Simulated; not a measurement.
# Si started on an As site in zincblende AlAs, 64 atoms, charge −1

All numbers come from an electronic-structure code (PAW, plane waves, no spin–orbit coupling) at the single k point (¼, ¼, ¼) without its symmetry partners. The atoms were relaxed with PBEsol in a fixed cell; other functionals are single points on those atoms unless said otherwise. The valence top and gap of the host come from its small cell on a dense mesh, with the band extrema sought between the mesh points, lined up by the mean potential, PBEsol gap 1.34 eV, HSE06 gap 2.09 eV. The charge correction uses an assumed dielectric constant of 10.1.

Cell: a = 11.348 Å, b = 11.348 Å, c = 11.348 Å, α = 90.00°, β = 90.00°, γ = 90.00°.

Nearest atoms after relaxation, from the placed atom (for vacancies from the middle of the vacant sites): Al at 2.39 Å, Al at 2.40 Å, Al at 2.40 Å, Al at 2.40 Å.

Chemical potentials μ are those of reference phases of the elements at zero temperature by the same functional (the usual solids, diamond for C, grey Sn, and the molecules H2, N2, O2, F2, Cl2, Br2 and S8).

```
functional  E(defect) − E(host) − Σ nμ + q·E_VBM (eV)  monopole (eV)  alignment (eV)  formation energy at E_F = VBM (eV)  moment (μB)              wall time, shared host
    PBEsol                                       2.19           0.18            0.06                                2.43  0 (no spin)  5.5 s on NVIDIA GB300 (relaxation)
     HSE06                                       2.87           0.18            0.06                                3.11  0 (no spin)                32 s on NVIDIA GB300
```

(1) How does the monopole term follow by hand for this cubic cell?

HSE06 one-electron levels near the gap (the ten most localised at most), from the host's valence top, not corrected for the charge's images:

| level (eV) | spin | filling | atoms sharing it | element of the atom with most weight |
| --- | --- | --- | --- | --- |
| -0.01 | both | 2.00 | 20.3 | spread |
| 0.00 | both | 2.00 | 20.3 | spread |

All elements are taken at their own reference at once; growth conditions shift these energies, within the limits that competing phases set.

One k point and a cell of this size can leave errors of several tenths of an eV in such numbers.

Answers

(1) q²·α·e²/(4πε₀)/(2εL) with the Madelung constant α = 2.837 and e²/4πε₀ = 14.40 eV·Å: 1 × 2.837 × 14.40 / (2 × 10.1 × 11.348) = 0.18 eV.
